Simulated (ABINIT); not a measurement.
The system is TiO.

```
Ti O
1.0
     3.00939    0.00000    0.00000
     0.00000    3.00939    0.00000
     0.00000    0.00000    3.68042
Ti O
1 1
Direct
  0.00000 0.00000 0.00000
  0.00000 0.00000 0.50000
```

The cell was built by a generator and needn't be a form met in nature.

Base run:

| Quantity | Value |
| --- | --- |
| Program | ABINIT 10.8.3 (patched build) |
| Functional | revPBE |
| Potentials or basis | JTH PAW PBE v2.0 |
| Cutoff | 762 eV |
| k mesh | 9 × 9 × 7 |
| Occupations | fermi-dirac, width 0.05 eV |
| Spin | no spin polarisation |

Its results: band gap on the k mesh none (metal or under the smearing width); pressure 2.1 GPa.

Q: The run is repeated on the same cell with these changes: functional from revPBE to PBEsol. What comes out?

A: Band gap on the k mesh none (metal or under the smearing width); pressure -3.5 GPa.

PBEsol binds more tightly than revPBE, so the same cell stands under less pressure.

Caveats: the PAW data sets were made with another functional, which shifts forces and pressure a little; semilocal functionals often make such compounds metallic where correlation or magnetic order opens a gap, which also shifts bond lengths; the atomic spheres overlap.

Wall times with 2 atoms in the input: revPBE single point, 62 s; PBEsol single point, 69 s. They ran on one thread of Intel Xeon Platinum 8488C (Sapphire Rapids). Launch command: `abinit run.abi > log 2>&1`. The times give a sense of scale, and aren't a controlled comparison. The hosts were shared, so the times are rough.
